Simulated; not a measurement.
The calculation used an electronic-structure code, DFT PBE, scalar-relativistic, plane waves, PAW. All cells share a 420 eV cutoff and Γ-centred k meshes spaced at most about 0.3 Å⁻¹ (about 0.25 or finer for metals, 2π included). Spin is collinear in cells that carry moments; the others ran without spin or lost their moments.

These are static total energies at zero pressure.

Question: Order these relaxed structures of Co₂W₃ by energy, lowest first, with the energy over the lowest of them.
A.
(parallel moments up to 1.3 μB)
Space group Fmmm (No. 69). a = 3.300 Å, b = 4.215 Å, c = 20.309 Å, α = 90.00°, β = 90.00°, γ = 90.00°
| atom | site | symmetry | x | y | z |
| --- | --- | --- | --- | --- | --- |
| Co | 8i | mm2 | 0.5000 | 0.0000 | 0.2088 |
| W | 8i | mm2 | 0.5000 | 0.0000 | 0.3873 |
| W | 4b | mmm | 0.5000 | 0.0000 | 0.0000 |

B.
(no moments)
Space group R-3m:H (No. 166). a = 4.286 Å, b = 4.286 Å, c = 13.254 Å, α = 90.00°, β = 90.00°, γ = 120.00°
| atom | site | symmetry | x | y | z |
| --- | --- | --- | --- | --- | --- |
| Co | 6c | 3m | 0.0000 | 0.0000 | 0.7978 |
| W | 3a | -3m | 0.0000 | 0.0000 | 0.0000 |
| W | 6c | 3m | 0.6667 | 0.3333 | 0.7370 |

Answer: A (0 meV/atom), B (82 meV/atom). Counting all near atoms (those within 1.25 times the shortest distance at each site; a plus sign parts nearer from farther groups; a slash parts the counts of unlike sites): A has Co 12, W 12/8+6; B has Co 8+6, W 8+6. Both come from invented guesses. The lowest form computed isn't among them: it has Co and W ordered on fcc sites, space group I4/mmm (No. 139), 13.8 Å³/atom and lies 83 meV/atom below the best shown. Even the lowest of the cells shown lies +0.16 eV/atom against the elements.

These runs have no spin–orbit coupling, which can matter for W. The magnetic state reached may not be the lowest. Cells relaxed within their symmetry can be saddle points. Some types were kept out of the candidates beforehand, so the set may lack a known form.
